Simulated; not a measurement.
This GaN structure is the end of a relaxation. The cell was found from a structure generator's guess, not taken from experiment.

Level of theory: DFT PBE, scalar-relativistic, plane waves, PAW. Cutoff 420 eV, Γ-centred mesh, Gaussian smearing, no spin polarisation.

```
Ga N
1.0
     2.20881   -2.18529    0.00000
     2.20881    2.18529    0.00000
    -0.70960    0.00000    9.97809
Ga N
4 4
Direct
  0.00000 0.00000 0.50000
  0.00000 0.00000 0.00000
  0.54221 0.45779 0.75000
  0.45779 0.54221 0.25000
  0.47442 0.06520 0.36928
  0.93480 0.52558 0.13072
  0.52558 0.93480 0.63072
  0.06520 0.47442 0.86928
```

The zero of energy is the elements' standard structures at the same level (N₂ as a molecule); no fitted shifts are applied.

Question: What space group does it have?

Answer: C2/c (No. 15). Conventional cell: a = 4.418 Å, b = 4.371 Å, c = 10.003 Å, β = 94.1°. Ga on a site of symmetry -1 is surrounded by 4 N at 2.04–2.05 Å; Ga on a site of symmetry 2 has 4 N at 1.95–1.97 Å; N has 4 Ga at 1.95–2.05 Å.

Question: What is its formation energy per atom?

Answer: −0.02 eV/atom. The formation energy is too near zero to say whether this cell lies below the elements.

Question: Is it a metal?

Answer: There is no gap on the 12×12×4 mesh, but valence and conduction bands overlap by only 0.02 eV, so at this level it is a semimetal.

Question: From what recipe could a structure generator have reached it?

Answer: One such recipe: 4-connected net, two elements alternating (C2/c, No. 15). Other recipes can lead to the same cell.

The last run used a 12×12×4 mesh (in the run's order of axes) for its 8-atom cell and Gaussian smearing of 0.10 eV. The zero gap may come from the functional, which often closes small gaps. A structure relaxed within its symmetry needn't be a true minimum. Another cell of GaN relaxed alike, in F-43m, lies 0.41 eV/atom lower, so this cell isn't the stable form at this level.

Wall times, where recorded: PBE single point (3 runs, 8 atoms), 4.8 to 28 s each; PBE cell relaxation (3 runs, 2 to 8 atoms), 3.4 s to 4.9 min each. They ran on one thread of Arm Neoverse V1 or Arm Neoverse V2. Launch command: `dft run input.yaml --threads 1 --pin off --max-ram 2560MiB --backend cpu --events-out ev --progress --plain --runs-dir out`. Each time covers all that its run computed. The hosts were shared, and the program was a development build.
